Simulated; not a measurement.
Level of theory: DFT PBE, scalar-relativistic, plane waves, PAW. Cutoff 420 eV, Γ-centred meshes of about 0.25 Å⁻¹ or finer for metals and 0.3 Å⁻¹ for insulators (2π included), Gaussian smearing. No spin polarisation.

Temperature and zero-point effects are left out.

Compare these two cells of Sn2HgBN3, each relaxed at this level.

1.

```yaml
crystal:
  lattice:
    - [5.70786, 0.00000, 0.00000]
    - [-2.85393, 4.94315, 0.00000]
    - [0.00000, 0.00000, 7.88126]
  atoms:
    - { symbol: Sn, position: [0.33333, 0.66667, 0.50000] }
    - { symbol: Sn, position: [0.66667, 0.33333, 0.50000] }
    - { symbol: B, position: [0.00000, 0.00000, 0.50000] }
    - { symbol: Hg, position: [0.00000, 0.00000, 0.00000] }
    - { symbol: N, position: [0.25744, 0.00000, 0.50000] }
    - { symbol: N, position: [0.00000, 0.25744, 0.50000] }
    - { symbol: N, position: [0.74256, 0.74256, 0.50000] }
```

2.

```yaml
crystal:
  lattice:
    - [5.39281, 0.00000, 0.00000]
    - [-2.69640, 4.67031, 0.00000]
    - [0.00000, 0.00000, 7.91356]
  atoms:
    - { symbol: Sn, position: [0.33333, 0.66667, 0.47608] }
    - { symbol: Sn, position: [0.66667, 0.33333, 0.47608] }
    - { symbol: B, position: [0.00000, 0.00000, 0.38833] }
    - { symbol: Hg, position: [0.00000, 0.00000, 0.91546] }
    - { symbol: N, position: [0.27174, 0.00000, 0.38491] }
    - { symbol: N, position: [0.00000, 0.27174, 0.38491] }
    - { symbol: N, position: [0.72826, 0.72826, 0.38491] }
```

Question: Which form is favoured at zero pressure, and by what margin per atom?

Answer: Cell 2 is lower, by 141 meV/atom. Cell 1 has space group P-62m (No. 189), 31.8 Å³/atom and no gap on its mesh; cell 2 has space group P31m (No. 157), 28.5 Å³/atom and no gap. The shortest distance is 1.47 Å (B–N) in cell 1 and 1.47 Å (B–N) in cell 2. Even the lower one lies +0.21 eV/atom against the reference forms of the elements (uncorrected), so neither is stable at this level. In cell 1, Sn has 3 N at 2.15 Å; B has 3 N at 1.47 Å, 6 Sn at 3.30 Å and 2 Hg at 3.94 Å; Hg has 2 B at 3.94 Å and 6 N at 4.21 Å (long contacts); N is surrounded by 1 B at 1.47 Å, 2 Sn at 2.15 Å, 2 N at 2.55 Å, 2 Sn at 3.61 Å, 4 N at 3.73 Å and 2 Hg at 4.21 Å. In cell 2, around Sn lie 3 N at 2.11 Å, 3 Sn at 3.11 Å, 3 B at 3.19 Å, 3 N at 3.52 Å, 3 N at 4.50 Å and 3 Hg at 4.67 Å; around B lie 3 N at 1.47 Å, 6 Sn at 3.19 Å, 1 Hg at 3.74 Å, 3 N at 3.93 Å and 1 Hg at 4.17 Å; around Hg lie 1 B at 3.74 Å, 3 N at 3.99 Å, 1 B at 4.17 Å, 3 N at 4.45 Å and 6 Sn at 4.67 Å (long contacts); N has 1 B at 1.47 Å, 2 Sn at 2.11 Å, 2 N at 2.54 Å, 4 N at 3.44 Å, 2 Sn at 3.52 Å, 1 B at 3.93 Å, 1 Hg at 3.99 Å and 1 Hg at 4.45 Å. Both come from trial cells of a structure search, whose lowest cell (C2, 24.4 Å³/atom) lies 291 meV/atom below the lower of the two.

Weakly bound directions are ill-defined at this level, which has no dispersion term (P-62m, P31m), and this can change margins and order among such cells. These runs have no spin–orbit coupling, which can matter for Hg. With atoms moved at random, cell 2 (by 291 meV/atom) fell into a lower structure. Cell 1 had no clear such test and can be a saddle point. Some structure types and database cells were kept out of the candidates from the start, so a known form may be missing.

Wall-clock times, where recorded: PBE cell relaxation (3 runs, 7 atoms), 35 s to 2.3 min each on 1 to 4 threads; PBE phonon run, 8.5 min on 3 threads. They ran on Arm Neoverse V1. Launch command of the longest: `dft run input.yaml --threads 3 --pin off --max-ram 7680MiB --backend cpu --events-out ev --progress --plain --runs-dir out`. This isn't a like-for-like benchmark. The hosts were shared, so the times are rough. The program was a development build.
